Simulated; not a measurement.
**VO2 in the CdI2-type structure**

The computed numbers are results of PBE, scalar-relativistic (collinear spin) in a plane-wave PAW code at 420 eV, Γ-centred 14×14×6 mesh, 0.05 eV Gaussian smearing; PAW files: the program's generated set soft_2.

Space group P-3m1 (No. 164). a = 2.884 Å, b = 2.884 Å, c = 5.489 Å, α = 90.00°, β = 90.00°, γ = 120.00°
| atom | site | symmetry | x | y | z |
| --- | --- | --- | --- | --- | --- |
| V | 1a | -3m. | 0.0000 | 0.0000 | 0.0000 |
| O | 2d | 3m. | 0.3333 | 0.6667 | 0.1814 |

The start was a prototype's sites filled with these elements. The Crystallography Open Database lists the compound in space groups P21/c, Pnma, P42/mnm, so this is a trial structure.

Magnetic state: ferromagnetic, site spin moments V 0.79 μB.

The cell above was scaled in volume, and shape and atoms were relaxed at each volume within its symmetry. Energies are counted from the cell above.

The cell is relaxed to zero pressure at this level.

```tsv
V (Å³/atom)	ΔE (meV/atom)	P (GPa)	largest moment (μB)
12.46	0.7	0.42	0.79
12.66	0.4	0.37	0.79
12.92	0.1	0.25	0.79
13.18	0.0	0.01	0.79
13.45	0.0	-0.04	0.79
13.71	?	?	?
14.11	0.2	-0.12	0.79
14.50	0.4	-0.12	0.79
```

(1) Fill in the withheld row.

(2) Can a bulk modulus be trusted from these points?

Answers:

(1) ΔE (meV/atom): 0.1, P (GPa): -0.07, largest moment (μB): 0.79.

(2) No. The energies are smooth (scatter 0.00 meV/atom), but the fit's B0′ of 19.2 is out of the usual range: the curve is too flat or too lopsided over this range, as for soft or weakly bound crystals, and a third-order form can't fix it.

The fit puts its minimum at 13.32 Å³/atom, 1.1 % over the cell above, so zero pressure fixes the volume only loosely here.

The run wasn't fully tested for a lower electronic state. Site moments are of spin, integrated over atomic spheres. The structure is built of weakly bound layers, and this functional has no dispersion term, so their spacing and all that hangs on it (volume, the soft elastic constants, low modes, dielectric constants) are poorly given. The moments were started parallel, and the real magnetic order may be another. The run is a metal.

Run times: 8 of the runs behind this (inputs of 3 atoms) took 21 to 44 s of wall time each (median 31 s), on 2 threads of Arm Neoverse V2. Launch command: `dft run input.yaml --threads 2 --pin off --max-ram 2662MiB --backend cpu --events-out ev --progress --plain --runs-dir out`. The hosts were shared with other jobs. The program was a development build.
